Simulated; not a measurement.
**NiPtF6: one geometry, two states**

An SCF can end in more than one state. Here NiPtF6, a thin slab cut from a crystal, is run from each state found earlier: which lies lowest, and what else changes?

Program: an electronic-structure code. Level of theory: DFT, r2SCAN, plane waves, PAW. These are calculated values, not measurements.

## (1) The structure

Cell: a = 5.108 Å, b = 5.085 Å, c = 12.788 Å, α = 90.00°, β = 90.00°, γ = 61.24°. First neighbours, in Å: Ni1: 3 F at 2.14 to 2.37; F2: 1 Pt at 1.93, 1 Ni at 2.30; F3: 1 Pt at 1.87, 1 Ni at 2.14; F4: 1 Pt at 1.95, 1 Ni at 2.37; F5: 1 Pt at 1.99; F6: 1 Pt at 1.99; F7: 1 Pt at 1.87; Pt8: 6 F at 1.87 to 1.99.

Structure file:

```xyz
8
Lattice="5.1078 0.0000 0.0000 2.4463 4.4576 0.0000 0.0000 0.0000 12.7884" Properties=species:S:1:pos:R:3 pbc="T T T"
Ni    4.2652    2.3933    0.2947
F     3.1629    1.0316    1.7893
F     5.8293    2.2673    1.7570
F     3.5456    4.0723    1.8094
F     5.1271    0.9331    4.0982
F     5.0275    4.1637    3.9436
F     2.4650    2.4043    4.0054
Pt    1.6177    1.1259    2.9346
```

The states: A, no atom with a moment over 0.3 μB (no spin polarisation); B, Ni1 up (collinear spin). Each run reads its own saved solution as saved_state.

## (2) State A: the run

input.yaml

```yaml
crystal:
  lattice:
    - [5.10784, 0.0, 0.0]
    - [2.44626, 4.457618, 0.0]
    - [0.0, 0.0, 12.78842]
  atoms:
    - { symbol: Ni, position: [0.577888, 0.536902, 0.023048] }
    - { symbol: F, position: [0.508397, 0.231426, 0.139915] }
    - { symbol: F, position: [0.897641, 0.508644, 0.137391] }
    - { symbol: F, position: [0.256638, 0.913549, 0.141486] }
    - { symbol: F, position: [0.903507, 0.209337, 0.320462] }
    - { symbol: F, position: [0.536929, 0.934058, 0.308375] }
    - { symbol: F, position: [0.22427, 0.539369, 0.313209] }
    - { symbol: Pt, position: [0.195746, 0.25257, 0.22947] }
kpoints:
  mp_grid: { grid: [4, 4, 1], shift: [0.0, 0.5, 0.0] }
magnetization:
  spin_polarized: false
scf:
  occupations: { method: fermi_dirac }
  lower_state_search: "off"
  max_iter: 200
hamiltonian:
  pseudopotentials: { kind: paw }
  xc: r2scan
basis:
  ecutwfc: 500
  fft_grid_basis: typed
output:
  forces: true
  stress: true
  eigenvalues: true
  bader: true
  populations: true
  elf: true
  write_potential: true
  volumetric_format: npy
  dos:
    e_range: [-12, 8]
    de: 0.05
    projected: { site_lists: { F: [F], Ni: [Ni], Pt: [Pt] } }
    method: { smearing: { sigma: 0.1, scheme: gaussian } }
checkpoint:
  read: saved_state
```

Log (excerpt; [...] marks lines left out):

```text
Warning: RAYON_NUM_THREADS=1 ignored (pool sized by the plan → 1); use --threads N
[...]
Pseudopotentials: kind: paw
Pseudopotential: Ni, paw, valence charge 18, recommended cutoff 500 eV (meta_gga), Ni.paw
Pseudopotential: F, paw, valence charge 7, recommended cutoff 500 eV (meta_gga), F.paw
Pseudopotential: Pt, paw, valence charge 18, recommended cutoff 500 eV (meta_gga), Pt.paw
Functional definition: r2SCAN
[...]
Crystal: 8 atoms, lattice volume = 291.177 Å³
Basis set: ecut = 500 eV, 7411 PW (Γ), exchange–correlation on 160×160×384 points (64 copies of the dense FFT grid, shifted against one another)
Bands: 47, of which v1, the nominal top of the filled ones, is band 39 counted from 1 (38 counted from 0)
Symmetry: 1 space group operations
Space group: P1 (ITA 1), of the structure as read, at distance tolerance 6.6e-5 Å
k-points: 8 of 16 (time reversal used)
[...]
SCF iter   1: F=-23230.071482 eV  HF=-23229.968057 eV  |F-HF|=1.03e-1  |Δ(HF+E_count)|=         —  Δρ=4.34e-3  dr2=2.89e-2  dr2_τ=5.68e-3  ethr=5.34e-5  ⟨swp⟩=1.1  Hψ=2016  notcnv=0
[...]
SCF iter  14: F=-23230.098230 eV  HF=-23230.098230 eV  |F-HF|=1.88e-8  |Δ(HF+E_count)|=  1.46e-10  Δρ=4.74e-6  dr2=5.62e-8  dr2_τ=1.25e-9  ethr=1.28e-10  ⟨swp⟩=10.5  Hψ=2578  notcnv=0
[...]
WARN: The output density's exchange-correlation potential varies sharply where the density is thin. Do not read a vacuum level from v_tot or v_xc, or from such a field of the output density. On a cell that repeats whose density bears no net charge and no dipole along the vacuum's axis use [...]
SCF converged after 14 iterations
Free energy (F): -23230.098230 eV
[...]
E sigma→0 (E₀):  -23229.888343 eV
Entropy (-TS):   -0.419774 eV (-52.472 meV/atom)
Fermi energy:    -2.617000 eV
[...]
--- Forces (eV/Å), atoms counted from 1 ---
  atom   1  Ni    -0.05427690    -0.04162889     3.17400287
  atom   2  F      0.96896786     1.02759396    -1.53588240
  atom   3  F     -1.39151377     1.82235890    -2.14666152
  atom   4  F     -0.70659961    -0.41178532    -1.05922048
  atom   5  F      1.88540287     0.49530221    -1.38418568
  atom   6  F     -1.13154985     1.81777451    -0.71371191
  atom   7  F     -0.55348177     0.30515917    -0.07905435
  atom   8  Pt     0.98297867    -5.01490248     3.74471269
[...]
--- Stress (GPa, compression-positive) ---
       -2.126074       0.309270       1.060058
        0.309280      -1.379300      -0.006643
        1.060055      -0.006643      -3.247050
  P = ⅓ Tr σ = -2.2508 GPa (-22.508 kbar)
--- Band table (eV; the first three rows and the last of 8) ---
[...]
--- Löwdin populations: 8 sites ---
  site symbol       q [e]
     0     Ni     17.0658
     1      F      7.5009
     2      F      7.4907
     3      F      7.5334
     4      F      7.3932
     5      F      7.4072
     6      F      7.3623
     7     Pt     15.8961
  spilling = 0.004492 (of n_electrons = 78.000000)
--- Bader charges: 8 sites ---
  site symbol  charge [e]  shift [e]
     0     Ni      0.9418     0.0005
     1      F     -0.5905     0.0013
     2      F     -0.5923     0.0031
     3      F     -0.6162     0.0007
     4      F     -0.4492     0.0006
     5      F     -0.4624     0.0005
     6      F     -0.4335     0.0031
     7     Pt      2.2025     0.0097
  estimated error of the sums over rays = 1.9e-4 e
```

Run time: 2.2 min. Hardware: 1 thread of an Arm CPU, shared host; peak memory 1.1 GiB.

## (3) State A: levels and charges

Counts of states in windows (eV from the Fermi level; Gaussian smearing of 0.1 eV), total and projected:

```csv
from,to,total,F p,Ni d,Pt d
-8.0,-7.0,2.00,1.31,0.02,0.54
-7.0,-6.0,3.95,2.69,0.03,0.90
-6.0,-5.0,6.06,3.44,0.03,2.49
-5.0,-4.0,2.59,2.33,0.03,0.14
-4.0,-3.0,7.62,6.94,0.11,0.38
-3.0,-2.0,7.82,7.02,0.11,0.57
-2.0,-1.0,6.01,5.82,0.05,0.10
-1.0,0.0,14.39,3.49,8.62,2.14
0.0,1.0,1.58,0.40,0.90,0.25
1.0,2.0,1.99,0.18,0.01,0.11
2.0,3.0,0.89,0.38,0.01,0.43
3.0,4.0,3.11,1.31,0.01,1.47
4.0,5.0,0.24,0.01,0.00,0.00
```

Gathered by element (positive charge: electrons given up): Löwdin charges also hold the electrons that the projection spills.

```csv
element,atoms,Bader charge (e),Bader volume (Å³),Löwdin charge (e)
Ni,1,+0.94,22.0,+0.93
F,6,-0.62 to -0.43,15.1 to 16.5,-0.53 to -0.36
Pt,1,+2.20,12.1,+2.10
```

The Löwdin projection spills 0.4 % of the electrons and depends on the orbitals chosen; where it disagrees with Bader's partition, neither is an observable.

## (4) Run from state B

Changes to input.yaml since step 2:

```diff
@@ -17,3 +17,3 @@
 magnetization:
-  spin_polarized: false
+  spin_polarized: true
 scf:
```

Log (excerpt; [...] marks lines left out):

```text
Warning: RAYON_NUM_THREADS=1 ignored (pool sized by the plan → 1); use --threads N
band count auto-derived: 49 (N_el = 78.0; filled up to band 39; 47 by the electrons, moments and atoms)
[...]
[... 5 set-up lines as earlier in the session ...]
[...]
Crystal: 8 atoms, lattice volume = 291.177 Å³
Basis set: ecut = 500 eV, 7411 PW (Γ), exchange–correlation on 160×160×384 points (64 copies of the dense FFT grid, shifted against one another)
Bands: 49, of which v1, the nominal top of the filled ones, is band 39 counted from 1 (38 counted from 0)
[... 2 set-up lines as earlier in the session ...]
k-points: 8 of 16 (time reversal used)
[...]
WARN: The output density's exchange-correlation potential varies sharply where the density is thin. Do not read a vacuum level from v_tot or v_xc, or from such a field of the output density. On a cell that repeats whose density bears no net charge and no dipole along the vacuum's axis use [...]
  atom   8  Pt     1.07194578    -5.07879768     4.28545393
[...]
--- Stress (GPa, compression-positive) ---
       -1.875631       0.173654       1.056750
        0.173666      -1.064772      -0.124793
        1.056740      -0.124800      -3.366955
  P = ⅓ Tr σ = -2.1025 GPa (-21.025 kbar)
--- Band table (eV; the first three rows and the last of 16) ---
[...]
--- Löwdin populations: 8 sites ---
  site symbol       q [e]    m [muB]
     0     Ni     16.9699     1.2911
     1      F      7.5160     0.0332
     2      F      7.5181     0.0446
     3      F      7.5467     0.0368
     4      F      7.3996     0.0959
     5      F      7.4199     0.0668
     6      F      7.3635     0.1241
     7     Pt     15.9157     0.2575
  spilling = 0.004492 (of n_electrons = 78.000000)
--- Bader charges: 8 sites ---
  site symbol  charge [e]  shift [e]    m [muB]
     0     Ni      1.0370     0.0004     1.2985
     1      F     -0.6057     0.0013     0.0277
     2      F     -0.6184     0.0032     0.0394
     3      F     -0.6298     0.0007     0.0324
     4      F     -0.4556     0.0006     0.0913
     5      F     -0.4736     0.0005     0.0621
     6      F     -0.4356     0.0032     0.1165
     7     Pt      2.1816     0.0097     0.2850
  estimated error of the sums over rays = 1.8e-4 e
```

Run time: 5.4 min. Hardware: 1 thread of an Arm CPU, shared host; peak memory 1.2 GiB.

## (5) State B: levels and charges

Counts of states in windows (eV from the Fermi level; Gaussian smearing of 0.1 eV), total and projected:

```csv
from,to,total,up,down,F p,Ni d,Pt d
-8.0,-7.0,2.14,1.12,1.02,1.43,0.04,0.53
-7.0,-6.0,4.85,2.77,2.08,3.26,0.07,1.20
-6.0,-5.0,5.01,2.10,2.91,2.94,0.04,1.96
-5.0,-4.0,4.25,2.27,1.97,3.52,0.35,0.26
-4.0,-3.0,9.54,5.52,4.00,7.90,0.90,0.51
-3.0,-2.0,9.31,6.20,3.10,5.26,3.40,0.52
-2.0,-1.0,8.84,3.01,5.84,5.55,3.14,0.11
-1.0,0.0,6.20,3.00,3.19,3.19,0.73,2.13
0.0,1.0,3.25,0.99,2.26,0.51,1.21,0.29
1.0,2.0,0.65,0.01,0.64,0.06,0.03,0.03
2.0,3.0,2.00,1.27,0.73,0.84,0.01,0.98
3.0,4.0,2.00,0.73,1.27,0.83,0.01,0.97
4.0,5.0,1.54,0.83,0.72,0.05,0.01,0.03
```

Gathered by element (positive charge: electrons given up): Löwdin charges also hold the electrons that the projection spills.

```csv
element,atoms,Bader charge (e),Bader volume (Å³),Löwdin charge (e),"Bader moment, size (μB)"
Ni,1,+1.04,21.6,+1.03,1.30
F,6,-0.63 to -0.44,15.2 to 16.6,-0.55 to -0.36,0.03 to 0.12
Pt,1,+2.18,12.1,+2.08,0.28
```

Löwdin charges rest on a small set of atomic orbitals that misses 0.4 % of the electrons, so they need not add up to the cell's charge and can differ from Bader's even in sign.

The main site moments: Ni1 up.

## (6) Results

```csv
state,free energy (meV/atom),largest site moment (μB),size of the net moment (μB/cell),gap (eV),pressure (GPa),largest force (eV/Å),SCF cycles
A,105.4,–,–,metal,-2.3,6.34,14
B,0.0,1.22,1.95,half-metal,-2.1,6.73,26
```

State B wins by 105.4 meV per atom over A. They differ in kind: A is a metal, B is a half-metal. Spin-orbit coupling, left out here, can change that for 5d elements. The atoms are far from rest (forces to 6.7 eV/Å), so order and character hold for this geometry alone. Not all runs allow spin: where it is off, the gap in energy is mostly the cost of forbidding moments, not two ends of one search.

Limits of this run: a 3d oxide or halide that comes out metallic without a U or exact exchange, which may be an insulator in nature; the exchange-correlation potential is rough where the density is thin; the k mesh is coarse for a cell without a gap; stress is the mean over slab and vacuum.
